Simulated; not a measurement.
Input

```yaml
crystal:
  lattice:
    - [3.4128934637, 0.0, 0.0]
    - [-1.7064467318, 2.95565244, 0.0]
    - [0.0, 0.0, 5.4996796943]
  atoms:
    - { symbol: Dy, position: [0.3333333333, 0.6666666667, 0.25], spin: 4.7 }
    - { symbol: Dy, position: [0.6666666667, 0.3333333333, 0.75], spin: 4.7 }
hamiltonian:
  xc: pbesol
  pseudopotentials:
    kind: paw
    paw:
      Dy: "pseudopotentials/Dy.paw"
basis:
  ecutwfc: 420
  fft_grid_basis: typed
kpoints:
  mp_grid: { grid: [14, 14, 8], shift: [0, 0, 0] }
magnetization:
  spin_polarized: true
scf:
  occupations: { method: fermi_dirac, width: 0.05 }
output:
  stress: true
```

and its output:

```
Warning: the record states the generating functional pbe (its physics header spells it `PBE`), which answers neither for hamiltonian.xc's functional nor for the pbesol family's — results may be inconsistent (PPs are generated against a specific XC)
Warning: where this run starts from atoms, the 4f shell of Dy (site 0, from 0) starts with a moment of 4.54 μB, by Hund's first rule and in the place of the 4.70 μB that the deck gives it, the electrons of either spin spread evenly over its orbitals. The first iterations hold it so, then one of them chooses the order of the orbitals in the run's own bands; that SCF has its whole band count from the start. From atoms the spins of two such shells start parallel, and a state with them opposed can lie lower; the other sense is tried behind the close alone, where the run goes by scf.lower_state_search: standard or full and nothing bars that. To start from spheres of the given moment, with no order chosen, type scf.initial_density.shell_occupations: []
Warning: where this run starts from atoms, the 4f shell of Dy (site 1, from 0) starts with a moment of 4.54 μB, by Hund's first rule and in the place of the 4.70 μB that the deck gives it, the electrons of either spin spread evenly over its orbitals. The first iterations hold it so, then one of them chooses the order of the orbitals in the run's own bands; that SCF has its whole band count from the start. From atoms the spins of two such shells start parallel, and a state with them opposed can lie lower; the other sense is tried behind the close alone, where the run goes by scf.lower_state_search: standard or full and nothing bars that. To start from spheres of the given moment, with no order chosen, type scf.initial_density.shell_occupations: []
Engine: dft, aarch64-unknown-linux-gnu
Pseudopotentials: kind: paw
Pseudopotential: Dy, paw, valence charge 20, recommended cutoff 420 eV (normal) 
Functional definition: PBEsol
  exchange = pbesol_x
  correlation = pbesol_c
Crystal: 2 atoms, lattice volume = 55.477 Å³
Basis set: ecut = 420 eV, 1087 PW (Γ)
Bands: 30, of which v1, the nominal top of the filled ones, is band 20 counted from 1 (19 counted from 0)
Symmetry: 24 space group operations
Space group: P63/mmc (ITA 194), of the structure as read, at distance tolerance 3.8e-5 Å
Magnetic group: BNS 194.263 (UNI 1493), of the structure as read, at distance tolerance 3.8e-5 Å
k-points: 120 of 1568
Non-local potential: Dy, projectors of the file, l = 0: 3, l = 1: 2, l = 2: 2, l = 3: 3
PAW form: soft (Blöchl's): semilocal exchange-correlation on the pseudo side does not see the compensation charge
PAW frozen core: Dy, regenerated for the run's functional, and the local potential with it (the file was generated under x = pbe(κ = 0.804, μ = 0.2195149727645171), c = pbe(β = 0.06672455060314922))
PAW one-centre angular grid: Dy, 590 points (default); XC on 64 Gauss nodes
Initial density: superposition of atomic densities (chi_scale 0.1, normalization cell)
Initial wavefunctions: pseudopotential atomic-orbital guess
Functional: x = pbesol(κ = 0.804, μ = 0.12345679012345678), c = pbesol(β = 0.046)
SCF iter   1: F=—  HF=-20995.017913 eV  |F-HF|=—  |Δ(HF+E_count)|=         —  Δρ=3.73e-2 (↑9.99e-3 ↓3.73e-2)  dr2=9.77e-1  dr2_m=1.04e-1  M=9.161 μB ∫|m|=9.230 μB  β_m=0.30  ethr=3.10e-3  ⟨swp⟩=5.6  Hψ=27548  notcnv=0  defer=39
spin=Collinear: Kerker preconditioning applied to the charge; magnetization (m = ρ↑ − ρ↓) channel mixes plain (no charge-response kernel on spin).
SCF iter   2: F=—  HF=-20993.319595 eV  |F-HF|=—  |Δ(HF+E_count)|=    1.70e0  Δρ=2.50e-2 (↑3.69e-3 ↓2.50e-2)  dr2=3.41e-1  dr2_m=7.66e-2  M=9.171 μB ∫|m|=9.249 μB  β_m=0.57  ethr=2.44e-3  ⟨swp⟩=2.7  Hψ=14018  notcnv=0  defer=2
SCF iter   3: F=—  HF=-20993.391662 eV  |F-HF|=—  |Δ(HF+E_count)|=   7.21e-2  Δρ=1.95e-2 (↑5.63e-3 ↓1.95e-2)  dr2=3.04e-1  dr2_m=2.52e-2  M=9.209 μB ∫|m|=9.366 μB  β_m=0.54  ethr=8.52e-4  ⟨swp⟩=3.1  Hψ=13506  notcnv=0  defer=3
SCF iter   4: F=—  HF=-20992.157987 eV  |F-HF|=—  |Δ(HF+E_count)|=    1.23e0  Δρ=3.18e-3 (↑1.86e-3 ↓3.18e-3)  dr2=8.85e-3  dr2_m=1.71e-3  M=9.231 μB ∫|m|=9.434 μB  β_m=0.77  ethr=7.59e-4  ⟨swp⟩=3.0  Hψ=15267  notcnv=0  defer=3
SCF iter   5: F=—  HF=-20992.096202 eV  |F-HF|=—  |Δ(HF+E_count)|=         —  Δρ=1.69e-2 (↑1.34e-3 ↓1.69e-2)  dr2=2.37e-2  dr2_m=3.64e-2  M=9.352 μB ∫|m|=9.457 μB  β_m=0.77  ethr=2.21e-5  ⟨swp⟩=2.0  Hψ=16043  notcnv=0  defer=5
...
SCF iter  23: F=—  HF=-20992.550882 eV  |F-HF|=—  |Δ(HF+E_count)|=   2.21e-6  Δρ=1.63e-5 (↑3.35e-6 ↓1.63e-5)  dr2=4.16e-8  dr2_m=2.91e-8  M=9.459 μB ∫|m|=9.469 μB  β_m=0.30  ethr=1.48e-10  ⟨swp⟩=2.3  Hψ=31336  notcnv=0  defer=74
SCF iter  24: F=—  HF=-20992.550885 eV  |F-HF|=—  |Δ(HF+E_count)|=   3.52e-6  Δρ=1.18e-5 (↑2.35e-6 ↓1.18e-5)  dr2=2.08e-8  dr2_m=1.57e-8  M=9.459 μB ∫|m|=9.469 μB  β_m=0.66  ethr=1.04e-10  ⟨swp⟩=3.1  Hψ=36976  notcnv=0  defer=74
SCF iter  25: F=—  HF=-20992.550888 eV  |F-HF|=—  |Δ(HF+E_count)|=   2.54e-6  Δρ=8.97e-6 (↑1.72e-6 ↓8.97e-6)  dr2=2.35e-8  dr2_m=9.36e-9  M=9.459 μB ∫|m|=9.469 μB  β_m=0.90  ethr=5.20e-11  ⟨swp⟩=3.6  Hψ=42877  notcnv=0  defer=74
SCF iter  26: F=—  HF=-20992.550888 eV  |F-HF|=—  |Δ(HF+E_count)|=   2.28e-7  Δρ=1.25e-5 (↑1.35e-6 ↓1.25e-5)  dr2=6.79e-8  dr2_m=1.76e-8  M=9.459 μB ∫|m|=9.469 μB  β_m=0.95  ethr=5.20e-11  ⟨swp⟩=2.1  Hψ=29184  notcnv=0  defer=74
SCF iter  27: F=—  HF=-20992.550888 eV  |F-HF|=—  |Δ(HF+E_count)|=   2.15e-7  Δρ=7.35e-6 (↑1.40e-6 ↓7.35e-6)  dr2=3.10e-8  dr2_m=6.40e-9  M=9.459 μB ∫|m|=9.469 μB  β_m=0.97  ethr=5.20e-11  ⟨swp⟩=2.8  Hψ=34366  notcnv=0  defer=74
SCF iter  28: F=-20992.550888 eV  HF=-20992.550888 eV  |F-HF|=8.15e-8  |Δ(HF+E_count)|=   3.79e-8  Δρ=1.48e-5 (↑1.55e-6 ↓1.48e-5)  dr2=8.34e-8  dr2_m=2.72e-8  M=9.459 μB ∫|m|=9.469 μB  ethr=5.20e-11  ⟨swp⟩=3.8  Hψ=69845  notcnv=0
SCF 2 converged in 28 iterations: F = -20992.550888 eV  dr2 = 8.34e-8
SCF converged after 28 iterations
Magnetization: 9.4593 μB (24.7296 up, 15.2704 down)
Absolute magnetization: 9.4679 μB (∫|ρ↑−ρ↓|, with the PAW one-centre terms)
Spin contamination: 0.1503 ħ² per cell (⟨S²⟩ above its minimum at these occupations)
Per-site moments (μB) at R_I (Å): [(4.7074511515238, 1.395459706059107), (4.707451151523796, 1.395459706059107)]
Free energy (F): -20992.550888 eV
Harris-Foulkes:  -20992.550888 eV  (|F-HF|=8.15e-8)
Internal energy: -20992.450715 eV  (E = F + TS)
E sigma→0 (E₀):  -20992.500802 eV
Entropy (-TS):   -0.100173 eV (-50.086 meV/atom)
Fermi energy:    14.181714 eV
--- Per-component energies (eV) ---
  E_band       = 66.396243
  E_kinetic    = 741.462200
  E_local      = -6513.786188  (includes V_loc(G=0)·N_el)
  E_nonlocal   = 1551.625286
  E_hartree    = 2689.315783
  E_xc         = -365.802053
  E_vxc        = -422.753469  (∫ρ·V_xc dr)
  E_paw        = -13601.571472  (= ΣΔE_a)
  E_vpaw       = -668.753791  (= ΣTr[D̂ρ^β])
  E_aug_tail   = -0.000007  (compensation charges beyond the density's cutoff)
  E_ewald      = -5495.322084
  E_core_change = 1.627818  (= ΣΔE_core)
  E_smearing   = -0.100173  (= −TS)
  E_closure    = -0.000000  (closes the sum)
  Σ components = -20992.550888   (vs F -20992.550888, Δ=0.00e0)
--- Stress (GPa, compression-positive) ---
        3.537451       0.197195      -0.000000
        0.197195       3.309750       0.000000
       -0.000000       0.000000       2.858229
  P = ⅓ Tr σ = 3.2351 GPa (32.351 kbar)
--- Band table (eV; the first three rows and the last of 570) ---
  k-point 0 ↑: bands = ["-32.7544", "-32.6502", "-9.1370", "-8.2346", "-8.2339", "-8.0909", "-8.0896", "-8.0687", "8.9430", "10.6000", "10.6246", "10.6357", "10.6437", "10.7083", "10.7222", "10.7345", "10.7484", "11.1952", "11.1988", "11.2112", "11.3292", "11.3319", "11.3606", "11.8764", "15.9468", "16.2880", "16.3062", "16.4143", "17.0571", "17.0760"]
  k-point 1 ↑: bands = ["-32.7504", "-32.6542", "-9.0999", "-8.2292", "-8.2286", "-8.1134", "-8.0964", "-8.0952", "9.0739", "10.5977", "10.6221", "10.6394", "10.6474", "10.7025", "10.7199", "10.7362", "10.7508", "11.1911", "11.2087", "11.2106", "11.3249", "11.3315", "11.3609", "11.8387", "15.7655", "16.2238", "16.2415", "16.3010", "16.9526", "16.9713"]
  k-point 2 ↑: bands = ["-32.7393", "-32.6656", "-8.9929", "-8.2406", "-8.2138", "-8.2115", "-8.1121", "-8.1110", "9.4484", "10.5948", "10.6156", "10.6448", "10.6600", "10.6896", "10.7136", "10.7408", "10.7542", "11.1913", "11.2069", "11.2251", "11.3059", "11.3380", "11.3615", "11.6745", "15.4126", "16.0032", "16.1281", "16.1452", "16.7045", "16.7227"]
  k-point 284 ↓: bands = ["-30.5958", "-30.5958", "-7.6994", "-7.6994", "-6.8635", "-6.8635", "-6.8560", "-6.8560", "12.4054", "12.4054", "13.8423", "13.8423", "14.0651", "14.0651", "14.1506", "14.1506", "14.5676", "14.5676", "14.7136", "14.7136", "14.8153", "14.8153", "14.8494", "14.8494", "14.9775", "14.9775", "17.0884", "17.0884", "18.4437", "18.4437"]
```

Open f shells have many self-consistent states, so the state found may not be the lowest.

Cost: the PBEsol equation of state behind this (2 atoms in its input) took 3 min of wall time on 4 threads (processor not recorded). The program was a development build.
